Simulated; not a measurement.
**Phonon dispersion of Zn3CdS4**

Level of theory: DFT PBE, scalar-relativistic, plane waves, PAW. Settings: 420 eV plane-wave cutoff, Γ-centred 8×8×4 mesh, fixed occupations. No spin polarisation. Phonons by linear response, acoustic sum rule imposed.

Relaxed structure:
```xyz
8
Lattice="3.9176 0.0000 0.0000 0.0000 3.9176 0.0000 0.0000 0.0000 11.2139" Properties=species:S:1:pos:R:3 pbc="T T T"
Zn    1.9588    1.9588    2.9407
Zn    0.0000    0.0000    5.6070
Zn    1.9588    1.9588    8.2733
Cd    0.0000    0.0000    0.0000
S     1.9588    0.0000    4.2742
S     0.0000    1.9588    6.9397
S     1.9588    0.0000    9.5973
S     0.0000    1.9588    1.6167
```

It was reached by relaxing an invented guess, and it needn't be the stable form of this composition. The q mesh is coarse, so values between its points are rough.

Force constants from linear response on a 2×2×1 q mesh.

(1) Is the structure dynamically stable on this mesh?

(2) Give the frequencies (cm⁻¹; i marks imaginary ones) at the irreducible q points, in fractions of the reciprocal vectors, the Γ row without the LO field.

Results:

(1) Yes, on this mesh: no mode is imaginary. Between the mesh points the interpolation dips to 16i cm⁻¹.

(2)
```csv
q,star,frequencies
0.000 0.000 0.000,1,0 0 0 56 56 72 72 86 86 121 134 190 240 240 252 261 261 269 269 285 285 300 310 311
0.000 -0.500 0.000,2,46 58 63 65 75 77 95 95 143 157 177 181 243 261 261 264 269 270 280 281 304 304 312 313
-0.500 -0.500 0.000,1,61 73 73 88 95 96 105 105 167 167 195 195 274 279 281 282 282 282 287 287 293 299 307 307
```

The PBE phonon run behind this took 19 min on 4 threads of Arm Neoverse V2, with a peak memory of 4.4 GiB. The command was `dft run input.yaml --threads 4 --pin off --max-ram 8192MiB --backend cpu --events-out ev --progress --plain --runs-dir out`. The host was shared, so the time is rough. The program was a development build.
